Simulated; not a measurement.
# Rb2O (Fm-3m): how far a G0W0 gap depends on its settings

How well converged is a G0W0 gap of Rb2O (antifluorite)?

The runs shown are made with the unnamed code. G0W0, plane waves. Computed at 0 K without zero-point motion; spin polarisation is off.

**1. The structure to begin with**

The cell was relaxed beforehand with r2SCAN.

Space group Fm-3m (No. 225), cubic; conventional cell a = 6.749 Å, 25.62 Å³ an atom. Around O lie 8 Rb at 2.92 Å; around Rb lie 4 O at 2.92 Å.

As a file:

```
O Rb
1.0
     0.00000    3.37467    3.37467
     3.37467    0.00000    3.37467
     3.37467    3.37467    0.00000
O Rb
1 2
Direct
  0.00000 0.00000 0.00000
  0.25000 0.25000 0.25000
  0.75000 0.75000 0.75000
```

**2. 124 empty bands, 80 eV**

input.yaml

```yaml
crystal:
  lattice:
    - [0.0, 3.3746737273, 3.3746737273]
    - [3.3746737273, 0.0, 3.3746737273]
    - [3.3746737273, 3.3746737273, 0.0]
  atoms:
    - { symbol: O, position: [0.0, 0.0, 0.0] }
    - { symbol: Rb, position: [0.25, 0.25, 0.25] }
    - { symbol: Rb, position: [0.75, 0.75, 0.75] }
kpoints:
  mp_grid: { grid: [4, 4, 4] }
hamiltonian:
  xc: pbe
scf:
  occupations: { method: fixed }
gw:
  n_empty_bands: 124
  ecut_chi: 80
  qp_bands: [v2, c2]
  qp_kpoints: band_edges
  screening: { model: contour_deformation }
```

The run is started by

```bash
dft run input.yaml --threads 2 --pin off --max-ram 3686MiB --backend cpu --events-out ev --progress --plain --runs-dir out
```

Output, shortened:

```text
Warning: RAYON_NUM_THREADS=2 ignored (pool sized by the plan → 2); use --threads N
[...]
Pseudopotentials: kind: paw
Pseudopotential: O, paw, valence charge 6, recommended cutoff 420 eV (normal), O.paw
Pseudopotential: Rb, paw, valence charge 9, recommended cutoff 420 eV (normal), Rb.paw
Functional definition: PBE
[...]
Crystal: 3 atoms, lattice volume = 76.864 Å³
Basis set: ecut = 420 eV, 1459 PW (Γ)
Bands: 16, of which v1, the nominal top of the filled ones, is band 12 counted from 1 (11 counted from 0)
Symmetry: 48 space group operations
Space group: Fm-3m (ITA 225), of the structure as read, at distance tolerance 4.3e-5 Å
k-points: 8 of 64
[...]
     5    14     10.9379    -5.8173    -3.8193   -10.4796  0.7958    11.8113    11.7809  root
     6    11      5.9283   -23.8401     4.5835   -18.7151  0.6850     5.3754     5.3868  root
     6    12      5.9283   -23.8401     4.5835   -18.7151  0.6850     5.3754     5.3868  root
     6    13      8.6409    -3.8459    -3.3795    -7.6005  0.8075     9.0195     9.0160  root
     6    14     11.3369    -8.2485    -3.5888   -12.7431  0.7467    12.2663    12.2427  root
     7    11      5.6084   -22.8563     4.4744   -17.7899  0.6815     5.0011     5.0164  root
     7    12      5.8865   -23.5144     4.5228   -18.4503  0.6850     5.3336     5.3452  root
     7    13      8.9786    -3.9729    -3.3757    -7.6583  0.7987     9.2909     9.2883  root
     7    14     11.3446    -6.2942    -3.8714   -11.1032  0.7821    12.3049    12.2822  root
```

Run time: 4.5 s. Hardware: 2 threads of AMD EPYC 9R45 (Zen 5), shared host; peak memory 0.4 GiB.

On its 4×4×4 mesh the gap goes from 1.49 eV (PBE) to 2.30 eV, a shift of +0.81 eV, with 124 empty bands and a screening cutoff of 80 eV. The renormalisation factors Z of the two edge bands lie between 0.67 and 0.82.

**3. 289 empty bands, 140 eV**

input.yaml, as its differences from that of step 2:

```diff
@@ -16,4 +16,4 @@
 gw:
-  n_empty_bands: 124
-  ecut_chi: 80
+  n_empty_bands: 289
+  ecut_chi: 140
   qp_bands: [v2, c2]
```

The run is started by

```bash
dft run input.yaml --threads 2 --pin off --max-ram 3686MiB --backend cpu --events-out ev --progress --plain --runs-dir out
```

Output, shortened:

```text
Warning: RAYON_NUM_THREADS=2 ignored (pool sized by the plan → 2); use --threads N
[...]
[... 4 set-up lines as earlier in the session ...]
[...]
Crystal: 3 atoms, lattice volume = 76.864 Å³
Basis set: ecut = 420 eV, 1459 PW (Γ)
[...]
     6    13      8.6409    -3.8459    -3.4501    -7.6005  0.8072     8.9476     8.9454  root
     6    14     11.3369    -8.2485    -3.7326   -12.7431  0.7485    12.1237    12.0988  root
     7    11      5.6084   -22.8563     4.2930   -17.7899  0.6762     4.8073     4.8351  root
     7    12      5.8865   -23.5144     4.3256   -18.4503  0.6795     5.1251     5.1480  root
     7    13      8.9786    -3.9729    -3.4521    -7.6583  0.7984     9.2134     9.2119  root
     7    14     11.3446    -6.2942    -4.0006   -11.1032  0.7827    12.1730    12.1531  root
```

Run time: 19 s. Hardware: 2 threads of AMD EPYC 9R45 (Zen 5), shared host; peak memory 0.61 GiB.

With 289 empty bands and 140 eV for the screening, the 4×4×4 mesh shows 1.49 eV for PBE and 2.46 eV for the quasiparticles (+0.97 eV). The renormalisation factors Z of the two edge bands lie between 0.67 and 0.82.

**4. 531 empty bands, 210 eV**

input.yaml, as its differences from that of step 3:

```diff
@@ -16,4 +16,4 @@
 gw:
-  n_empty_bands: 289
-  ecut_chi: 140
+  n_empty_bands: 531
+  ecut_chi: 210
   qp_bands: [v2, c2]
```

The run is started by

```bash
dft run input.yaml --threads 2 --pin off --max-ram 3686MiB --backend cpu --events-out ev --progress --plain --runs-dir out
```

Output, shortened:

```text
Warning: RAYON_NUM_THREADS=2 ignored (pool sized by the plan → 2); use --threads N
[...]
[... 4 set-up lines as earlier in the session ...]
[...]
Crystal: 3 atoms, lattice volume = 76.864 Å³
Basis set: ecut = 420 eV, 1459 PW (Γ)
[...]
     6    13      8.6409    -3.8459    -3.4866    -7.6005  0.8071     8.9106     8.9089  root
     6    14     11.3369    -8.2485    -3.8205   -12.7431  0.7470    12.0307    12.0110  root
     7    11      5.6084   -22.8563     4.1736   -17.7899  0.6732     4.6768     4.7157  root
     7    12      5.8865   -23.5144     4.1963   -18.4503  0.6764     4.9856     5.0187  root
     7    13      8.9786    -3.9729    -3.4933    -7.6583  0.7983     9.1717     9.1707  root
     7    14     11.3446    -6.2942    -4.0689   -11.1032  0.7819    12.1020    12.0848  root
```

Wall time 78 s (2 threads of AMD EPYC 9R45 (Zen 5), shared host); peak memory 0.99 GiB.

On its 4×4×4 mesh the gap goes from 1.49 eV (PBE) to 2.56 eV, a shift of +1.07 eV, with 531 empty bands and a screening cutoff of 210 eV. The renormalisation factors Z of the two edge bands lie between 0.67 and 0.82.

**5. Starting from HSE06**

input.yaml, as its differences from that of step 4:

```diff
@@ -12,3 +12,3 @@
 hamiltonian:
-  xc: pbe
+  xc: hse06
 scf:
@@ -16,4 +16,4 @@
 gw:
-  n_empty_bands: 531
-  ecut_chi: 210
+  n_empty_bands: 289
+  ecut_chi: 140
   qp_bands: [v2, c2]
```

The run is started by

```bash
dft run input.yaml --threads 2 --pin off --max-ram 3686MiB --backend cpu --events-out ev --progress --plain --runs-dir out
```

Output:

```text
Warning: RAYON_NUM_THREADS=2 ignored (pool sized by the plan → 2); use --threads N
Engine: dft, x86_64-unknown-linux-gnu
[... 3 set-up lines as earlier in the session ...]
Functional definition: HSE06
  parameter a = 0.25
  parameter omega = 0.11/bohr
  exchange = pbe_x - a*pbe_x_sr(omega) + a*exact_x_sr(omega)
  correlation = pbe_c
davidson cushion auto → on  (no smearing: the cushion is to keep the highest requested band from converging to the state above it; pin scf.eigensolver.cushion to override)
Crystal: 3 atoms, lattice volume = 76.864 Å³
Basis set: ecut = 420 eV, 1459 PW (Γ)
Bands: 16, of which v1, the nominal top of the filled ones, is band 12 counted from 1 (11 counted from 0)
[... 2 set-up lines as earlier in the session ...]
k-points: 8 of 64
Non-local potential: O, projectors of the file, l = 0: 2, l = 1: 2, l = 2: 1
Non-local potential: Rb, projectors of the file, l = 0: 3, l = 1: 2, l = 2: 2
PAW form: soft (Blöchl's): semilocal exchange-correlation on the pseudo side does not see the compensation charge
PAW frozen core: O, regenerated for the run's functional, and the local potential with it (the file was generated under x = pbe(κ = 0.804, μ = 0.2195149727645171), c = pbe(β = 0.06672455060314922))
PAW frozen core: Rb, regenerated for the run's functional, and the local potential with it (the file was generated under x = pbe(κ = 0.804, μ = 0.2195149727645171), c = pbe(β = 0.06672455060314922))
PAW one-centre angular grid: O, 110 points (default); XC on 96 Gauss nodes
PAW one-centre angular grid: Rb, 110 points (default); XC on 64 Gauss nodes
Initial density: superposition of atomic densities (neutral atoms: chi_scale 0, normalization atom), corrected by the library's trained network
Initial wavefunctions: pseudopotential atomic-orbital guess
Functional: x = pbe(κ = 0.804, μ = 0.2195149727645171), c = pbe(β = 0.06672455060314922), warm-up for x = pbe(κ = 0.804, μ = 0.2195149727645171) + 0.25 (exact − pbe) at short range (hse, ω = 0.20786987370883472 Å⁻¹), c = pbe(β = 0.06672455060314922); HSE06 as pw.x's `hse` composes it (authors' and Libxc's form: `xc: wpbeh`)
SCF iter   1: F=—  HF=-7102.332161 eV  |F-HF|=—  |Δ(HF+E_count)|=         —  Δρ=2.16e-3  dr2=3.58e-3  ethr=1.77e-3  ⟨swp⟩=11.0  Hψ=661  notcnv=0
preconditioner: auto → none  [insulator: Δε(μ)=1.442 eV  Ē_g=12.948 eV  n_scr=14 (ndim 8)  ℏωp=18.9 eV  f_vac=0.089]
SCF iter   2: F=—  HF=-7102.333397 eV  |F-HF|=—  |Δ(HF+E_count)|=   1.24e-3  Δρ=2.22e-3  dr2=3.50e-3  ethr=1.49e-5  ⟨swp⟩=4.9  Hψ=474  notcnv=0  defer=2
SCF iter   3: F=—  HF=-7102.332902 eV  |F-HF|=—  |Δ(HF+E_count)|=   4.95e-4  Δρ=7.50e-4  dr2=4.97e-4  ethr=1.46e-5  ⟨swp⟩=3.5  Hψ=329  notcnv=0
iter 4 solved again at ethr=1.56e-7 eV; its pass at ethr=2.07e-6 eV (dr2=3.75e-5 eV) is discarded
SCF iter   4: F=-7102.332913 eV  HF=-7102.332904 eV  |F-HF|=8.83e-6  |Δ(HF+E_count)|=   1.76e-6  Δρ=2.11e-4  dr2=3.74e-5  ethr=1.56e-7  ⟨swp⟩=2.9  Hψ=622  notcnv=0  defer=1
SCF 1 stopped early in 4 iterations: F = -7102.332913 eV  dr2 = 3.74e-5
Initial density: handed on by an earlier stage of this run
Initial wavefunctions: those handed on with the density
Functional: x = pbe(κ = 0.804, μ = 0.2195149727645171) + 0.25 (exact − pbe) at short range (hse, ω = 0.20786987370883472 Å⁻¹), c = pbe(β = 0.06672455060314922); HSE06 as pw.x's `hse` composes it (authors' and Libxc's form: `xc: wpbeh`)
Exchange kernel: α = 0.2500, screened, ω = 0.2079 Å⁻¹, Wigner–Seitz truncation, v(0) = 1042.3024 eV·Å³, q-mesh 4×4×4, nearest image of the exchange supercell L = 19.09 Å, pair-density grid 20×20×20, without the augmentation charges, whose exchange is taken in its separable form by FFT convolution over the k-point mesh (sized by the pseudopotential files, 27×27×27 at the most), smooth part of the exact exchange by density-matrix convolution
Frozen-core exchange: fock
SCF iter   1: F=—  HF=-7106.873759 eV  |F-HF|=—  |Δ(HF+E_count)|=         —  Δρ=6.85e-3  dr2=7.94e-2  ethr=1.56e-6  ⟨swp⟩=7.1  Hψ=680  notcnv=0
preconditioner: auto → none  [insulator: Δε(μ)=2.889 eV  Ē_g=14.863 eV  n_scr=14 (ndim 8)  ℏωp=18.9 eV  f_vac=0.089]
SCF iter   2: F=—  HF=-7106.867921 eV  |F-HF|=—  |Δ(HF+E_count)|=   5.84e-3  Δρ=1.01e-2  dr2=6.72e-2  ethr=1.56e-6  ⟨swp⟩=6.0  Hψ=559  notcnv=0
SCF iter   3: F=—  HF=-7106.854466 eV  |F-HF|=—  |Δ(HF+E_count)|=   1.35e-2  Δρ=1.75e-3  dr2=3.44e-3  ethr=1.56e-6  ⟨swp⟩=5.4  Hψ=491  notcnv=0
SCF iter   4: F=—  HF=-7106.860632 eV  |F-HF|=—  |Δ(HF+E_count)|=   6.17e-3  Δρ=8.05e-4  dr2=1.08e-3  ethr=1.56e-6  ⟨swp⟩=4.0  Hψ=441  notcnv=0
SCF iter   5: F=—  HF=-7106.860389 eV  |F-HF|=—  |Δ(HF+E_count)|=   2.43e-4  Δρ=8.29e-5  dr2=8.35e-6  ethr=1.56e-6  ⟨swp⟩=3.0  Hψ=339  notcnv=0
SCF iter   6: F=-7106.860442 eV  HF=-7106.860445 eV  |F-HF|=2.33e-6  |Δ(HF+E_count)|=   5.54e-5  Δρ=9.23e-5  dr2=3.95e-6  ethr=1.87e-8  ⟨swp⟩=4.5  Hψ=478  notcnv=0
SCF 2 stopped early in 6 iterations: F = -7106.860442 eV  dr2 = 3.95e-6
hybrid outer 1: dexx = +7.626e-3 eV, tail = 1.44e-5 eV
Exchange kernel: α = 0.2500, screened, ω = 0.2079 Å⁻¹, Wigner–Seitz truncation, v(0) = 1042.3024 eV·Å³, q-mesh 4×4×4, nearest image of the exchange supercell L = 19.09 Å, pair-density grid 20×20×20, without the augmentation charges, whose exchange is taken in its separable form by FFT convolution over the k-point mesh (sized by the pseudopotential files, 27×27×27 at the most), smooth part of the exact exchange by density-matrix convolution
Frozen-core exchange: fock
SCF iter   1: F=—  HF=-7106.860417 eV  |F-HF|=—  |Δ(HF+E_count)|=         —  Δρ=5.84e-5  dr2=2.47e-6  ethr=3.00e-7  ⟨swp⟩=2.9  Hψ=296  notcnv=0
preconditioner: auto → none  [insulator: Δε(μ)=2.680 eV  Ē_g=14.805 eV  n_scr=14 (ndim 8)  ℏωp=18.9 eV  f_vac=0.092]
iter 2 solved again at ethr=6.56e-11 eV; its pass at ethr=9.82e-9 eV (dr2=1.57e-8 eV) is discarded
SCF iter   2: F=-7106.860416 eV  HF=-7106.860416 eV  |F-HF|=7.10e-9  |Δ(HF+E_count)|=   4.58e-7  Δρ=7.86e-6  dr2=3.42e-8  ethr=6.56e-11  ⟨swp⟩=3.8  Hψ=754  notcnv=0
SCF 3 converged in 2 iterations: F = -7106.860416 eV  dr2 = 3.42e-8
hybrid outer 2: dexx = +1.260e-7 eV, tail = 7.86e-8 eV, Δε = 2.26e-3 eV (about 2.62e-4 eV left of the loop's levels)
NSCF: frozen V_eff on 8 k-points
Exchange-term sweep: 0 of 8 (spin, k) points
Exchange-term sweep: 1 of 8 (spin, k) points
Exchange-term sweep: 2 of 8 (spin, k) points
Exchange-term sweep: 3 of 8 (spin, k) points
Exchange-term sweep: 4 of 8 (spin, k) points
Exchange-term sweep: 5 of 8 (spin, k) points
Exchange-term sweep: 6 of 8 (spin, k) points
Exchange-term sweep: 7 of 8 (spin, k) points
Exchange-term sweep: 8 of 8 (spin, k) points
G₀W₀ screening: q 1/8
G₀W₀ screening: q 2/8 (q-point 5)
G₀W₀ screening: q 3/8 (q-point 6)
G₀W₀ screening: q 4/8 (q-point 2)
G₀W₀ screening: q 5/8 (q-point 4)
G₀W₀ screening: q 6/8 (q-point 8)
G₀W₀ screening: q 7/8 (q-point 3)
G₀W₀ screening: q 8/8 (q-point 7)
G₀W₀ self-energy: k 1/8
G₀W₀ self-energy: k 2/8
G₀W₀ self-energy: k 3/8
G₀W₀ self-energy: k 4/8
G₀W₀ self-energy: k 5/8
G₀W₀ self-energy: k 6/8
G₀W₀ self-energy: k 7/8
G₀W₀ self-energy: k 8/8
NSCF: frozen V_eff on 1 k-points
hybrid SCF converged: 2 outer / 8 inner (+4 warm-up), last move |dexx| = 1.26e-7 eV, tail = 7.86e-8 eV
Stability not checked: this state was not tested for a lower state beside it, because the functional holds exact exchange (a hybrid, or Hartree-Fock), whose exchange loop this test does not read (fock_operator; see scf.lower_state_search)
Free energy (F): -7106.860417 eV
Frozen-core exchange: fock
Harris-Foulkes:  -7106.860417 eV  (|F-HF|=7.10e-9)
Internal energy: -7106.860417 eV  (E = F + TS)
E sigma→0 (E₀):  -7106.860417 eV
Fermi energy:    5.036605 eV
--- Per-component energies (eV) ---
  E_band       = -161.504392
  E_kinetic    = 562.886292
  E_local      = -1371.911613  (includes V_loc(G=0)·N_el)
  E_nonlocal   = 391.956028
  E_hartree    = 387.857526
  E_xc         = -271.297089
  E_vxc        = -296.562761  (∫ρ·V_xc dr)
  E_exx        = -58.968187  (= α·E_x^exact, valence–valence)
  E_paw        = -5405.129424  (= ΣΔE_a)
  E_vpaw       = -105.654763  (= ΣTr[D̂ρ^β])
  E_aug_tail   = 0.002336  (compensation charges beyond the density's cutoff)
  E_ewald      = -1341.491422
  E_core_change = -0.764865  (= ΣΔE_core)
  E_smearing   = -0.000000  (= −TS)
  E_closure    = -0.000000  (closes the sum)
  Σ components = -7106.860417   (vs F -7106.860417, Δ=0.00e0)
--- Band table (eV; the first three rows and the last of 8) ---
  k-point 0: bands = ["-23.5313", "-22.9983", "-10.8067", "-6.7091", "-6.7091", "-6.7091", "-5.6688", "-5.6688", "-5.6688", "4.3625", "4.3625", "4.3625", "7.7179", "10.9197"]
  k-point 1: bands = ["-23.4500", "-23.0733", "-10.8957", "-6.6361", "-6.5933", "-6.5933", "-5.8620", "-5.8620", "-5.7658", "4.4516", "4.5510", "4.5510", "8.9534", "11.5055"]
  k-point 2: bands = ["-23.2593", "-23.2575", "-10.9882", "-6.4014", "-6.2837", "-6.2837", "-6.2477", "-6.2477", "-6.0312", "4.7232", "4.7503", "4.7503", "9.7534", "12.3610"]
  k-point 7: bands = ["-23.2522", "-23.2522", "-11.0743", "-7.1744", "-6.6958", "-6.3051", "-6.3051", "-5.4093", "-5.4030", "4.7114", "4.7114", "5.0020", "9.2846", "11.8781"]
  guard bands above this table: 2 of the run's 16 bands. The solve was not asked for them (output.publish_guard_bands: true or output.eigenvalues: true publishes all)
--- G₀W₀: contour deformation, 6 samples at zero and on the imaginary axis and 3 off it, 64 q-points, 289 empty bands' worth ---
  eigenvalues of the whole cell's RPA ε∞ on this k-mesh (on a slab, of 1 + 4πα/V) = 2.6006, 2.6006, 2.6006; static W/v taken at q = 0 is 0.384526
  bands read: the sum over 301 bands ends inside a degenerate multiplet in 2 slots, whose members it reads at an even weight; the widest, k=0: bands 300 to 302 (counted from 1) at 2/3 each
  gw.qp_kpoints: band_edges: 8 of 8 stored k-points solved, in 1 pass; an edge of the gap read off the rows below is read off those points alone
    ik  band        ε_KS         Σx   Σc(E_QP)       V_xc       Z   E_QP_lin       E_QP  E_QP is
     0    11      4.3625   -21.9954     3.6588   -17.9967  0.7350     4.0198     4.0226  root
     0    12      4.3625   -21.9954     3.6588   -17.9967  0.7350     4.0198     4.0226  root
     0    13      7.7179    -4.3565    -3.0440    -7.6323  0.8578     7.9502     7.9497  root
     0    14     10.9197    -5.0055    -3.5728    -9.2973  0.8506    11.6449    11.6387  root
     1    11      4.5510   -22.5580     3.7008   -18.5375  0.7363     4.2289     4.2313  root
     1    12      4.5510   -22.5580     3.7008   -18.5375  0.7363     4.2289     4.2313  root
     1    13      8.9534    -5.7107    -2.9204    -8.9508  0.8400     9.2743     9.2731  root
     1    14     11.5055    -5.0927    -3.5954    -9.3607  0.8435    12.1842    12.1780  root
     2    11      4.7503   -23.1968     3.7526   -19.1489  0.7374     4.4530     4.4550  root
     2    12      4.7503   -23.1968     3.7526   -19.1489  0.7374     4.4530     4.4550  root
     2    13      9.7534    -4.5678    -3.1075    -7.9546  0.8317    10.0339    10.0327  root
     2    14     12.3610    -4.5350    -3.6284    -8.6925  0.8310    12.8984    12.8901  root
     3    11      4.7279   -23.0381     3.7260   -19.0096  0.7379     4.4233     4.4254  root
     3    12      4.7279   -23.0381     3.7260   -19.0096  0.7379     4.4233     4.4254  root
     3    13      9.3067    -6.1718    -2.8543    -9.3685  0.8329     9.6507     9.6492  root
     3    14     10.5336    -4.7424    -3.4143    -8.7014  0.8476    11.0823    11.0783  root
     4    11      4.8811   -23.4510     3.7331   -19.4303  0.7394     4.5917     4.5935  root
     4    12      4.8934   -23.5264     3.7605   -19.4850  0.7387     4.6108     4.6125  root
     4    13      9.3782    -3.9934    -3.1235    -7.3787  0.8430     9.6410     9.6401  root
     4    14     11.6673    -6.0524    -3.4946   -10.1380  0.8288    12.2633    12.2582  root
     5    11      4.7125   -23.0088     3.7304   -18.9780  0.7374     4.4099     4.4120  root
     5    12      4.7682   -23.2521     3.7356   -19.2187  0.7382     4.4684     4.4704  root
     5    13      9.4067    -4.4358    -3.0828    -7.7951  0.8393     9.6843     9.6833  root
     5    14     11.4321    -5.5334    -3.5495    -9.7143  0.8391    12.0691    12.0635  root
     6    11      5.0366   -23.8707     3.7706   -19.8348  0.7399     4.7698     4.7713  root
     6    12      5.0366   -23.8707     3.7706   -19.8348  0.7399     4.7698     4.7713  root
     6    13      8.9579    -3.5730    -3.1485    -6.9966  0.8516     9.2339     9.2329  root
     6    14     11.8706    -7.5978    -3.3754   -11.6623  0.8112    12.5648    12.5597  root
     7    11      4.7114   -23.0471     3.7019   -19.0385  0.7383     4.4026     4.4048  root
     7    12      5.0020   -23.6641     3.7460   -19.6499  0.7398     4.7324     4.7339  root
     7    13      9.2846    -3.5765    -3.1645    -6.9609  0.8472     9.5051     9.5044  root
     7    14     11.8781    -5.9613    -3.6061   -10.2571  0.8339    12.5737    12.5678  root
```

Wall time 53 s (2 threads of AMD EPYC 9R45 (Zen 5), shared host); peak memory 0.99 GiB.

On its 4×4×4 mesh the gap goes from 2.68 eV (HSE06) to 3.18 eV, a shift of +0.50 eV, with 289 empty bands and a screening cutoff of 140 eV. The renormalisation factors Z of the two edge bands lie between 0.74 and 0.86.

**6. Starting from LDA**

input.yaml, as its differences from that of step 5:

```diff
@@ -12,3 +12,3 @@
 hamiltonian:
-  xc: hse06
+  xc: lda
 scf:
```

The run is started by

```bash
dft run input.yaml --threads 2 --pin off --max-ram 3686MiB --backend cpu --events-out ev --progress --plain --runs-dir out
```

Output, shortened:

```text
Warning: RAYON_NUM_THREADS=2 ignored (pool sized by the plan → 2); use --threads N
[...]
[... 3 set-up lines as earlier in the session ...]
Functional definition: SPW92
[...]
Crystal: 3 atoms, lattice volume = 76.864 Å³
Basis set: ecut = 420 eV, 1459 PW (Γ)
[...]
     6    13      8.0430    -3.8566    -3.6159    -8.1674  0.7988     8.7527     8.7378  root
     6    14     10.7298    -8.3978    -3.8863   -13.3423  0.7351    11.8051    11.7879  root
     7    11      5.1221   -22.7431     4.2155   -17.9538  0.6671     4.5321     4.5483  root
     7    12      5.4154   -23.4229     4.2615   -18.6023  0.6710     4.8426     4.8564  root
     7    13      8.3703    -4.0318    -3.6233    -8.2867  0.7893     9.0159     9.0018  root
     7    14     10.7609    -6.3468    -4.1499   -11.6337  0.7717    11.9150    11.8979  root
```

Run time: 20 s. Hardware: 2 threads of AMD EPYC 9R45 (Zen 5), shared host; peak memory 0.62 GiB.

On its 4×4×4 mesh the gap goes from 1.28 eV (LDA) to 2.54 eV, a shift of +1.26 eV, with 289 empty bands and a screening cutoff of 140 eV. The renormalisation factors Z of the two edge bands lie between 0.66 and 0.81.

(Continued in part 2 of 2.)
